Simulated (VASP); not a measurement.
Set up this calculation in VASP 6.6.1, as the native input.

- Task: relaxation of cell and atoms
- Functional: PBE
- Potentials or basis: VASP PAW PBE potentials, release 64 (Zr_sv, H)
- Cutoff: 520 eV
- k mesh: 7 × 7 × 7
- Occupations: gaussian, width 0.15 eV
- Spin: no spin polarisation
- Further INCAR settings: PREC = Normal; ALGO = Fast; EDIFF = 0.0001; IBRION = 2; EDIFFG = -0.08; NSW = 24; ISIF = 3

The structure of ZrH lies in POSCAR:

```
ZrH
1.0
    0.0000000000      2.3780377200      2.3780377200
    2.3780377200      0.0000000000      2.3780377200
    2.3780377200      2.3780377200      0.0000000000
Zr H
1 1
Direct
    0.5000000000      0.5000000000      0.5000000000
    0.0000000000      0.0000000000      0.0000000000
```

The cell was built by a generator and needn't be a form met in nature.

One way to write it, as run:

INCAR

```
SYSTEM = ZrH
ALGO = Fast
EDIFF = 1E-4
EDIFFG = -0.08
ENCUT = 520
GGA = PE
IBRION = 2
ISIF = 3
ISMEAR = 0
LASPH = .True.
LCHARG = .False.
LREAL = .False.
LWAVE = .False.
NELM = 60
NSW = 24
PREC = Normal
SIGMA = 0.15
```

KPOINTS

```
k-points
0
Gamma
  7 7 7
  0 0 0
```

Potentials or basis: VASP PAW PBE potentials, release 64 (Zr_sv, H).

Run with:

```console
$ cat potpaw_PBE.64/Zr_sv/POTCAR potpaw_PBE.64/H/POTCAR > POTCAR
$ mpirun -np 1 vasp_std > vasp.out
```

It gave:

```json
{
 "Relaxed volume": "12.12 Å³/atom",
 "Relaxed cell": "a = 3.248 Å, b = 3.248 Å, c = 3.248 Å, α = 60.00°, β = 60.00°, γ = 60.00°",
 "Space group after relaxing (to 0.05 Å)": "Fm-3m (No. 225)",
 "Energy gained by relaxing": "46.3 meV/atom",
 "Ionic steps": "3",
 "Pressure after relaxing": "-0.5 GPa",
 "Band gap on the k mesh": "none (metal or under the smearing width)"
}
```

It took 13 s on 1 thread of AMD EPYC 7R43 64-Core Processor (Zen 3), with other jobs on the host, peak memory 0.09 GiB.
